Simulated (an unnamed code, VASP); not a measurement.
**SiC4: VASP beside the unnamed code**

```
Si C
1.0
    -2.19333    2.19333    2.19333
     2.19333   -2.19333    2.19333
     2.19333    2.19333   -2.19333
Si C
1 4
Direct
  0.00000 0.00000 0.00000
  0.00000 0.00000 0.50000
  0.00000 0.50000 0.00000
  0.50000 0.00000 0.00000
  0.50000 0.50000 0.50000
```

Change from the starting cell: species swapped into the MnGa4 type (Im-3m, No. 229).

Alike in both runs: task relaxation of cell and atoms; functional PBE; k mesh 12 × 12 × 12; occupations gaussian, width 0.1 eV; no spin polarisation.

```csv
,VASP,unnamed code
version,VASP 6.6.1,unnamed code
potentials or method,"VASP PAW PBE potentials, release 64 (Si, C)","scalar-relativistic, plane waves, PAW"
plane-wave cutoff (eV),600,420
valence electrons in the cell,20,20
```

|  | VASP | unnamed code | unnamed code less VASP |
| --- | --- | --- | --- |
| gap on the k mesh at the Fermi level, each at its own relaxed structure (eV) | none | none | - |
| relaxed volume (Å³/atom) | 8.36 | 8.38 | +0.018 |
| relaxed cell length with the largest relative difference (Å) | 3.787 | 3.790 | +0.0027 |

A gap of «none» marks a metal or a gap that the smearing closes.

Time and hardware:

- unnamed code: 5.3 s of wall time on 1 thread of an AMD EPYC 9R45 (Zen 5), started by `dft run input.yaml --threads 1 --pin off --max-ram 2048MiB --backend cpu --events-out ev --progress --plain --runs-dir out`.

Each run was timed once on a shared host, so it is rough. The unnamed code's time covers its whole relaxation, of 4 steps. The unnamed code was a development build.
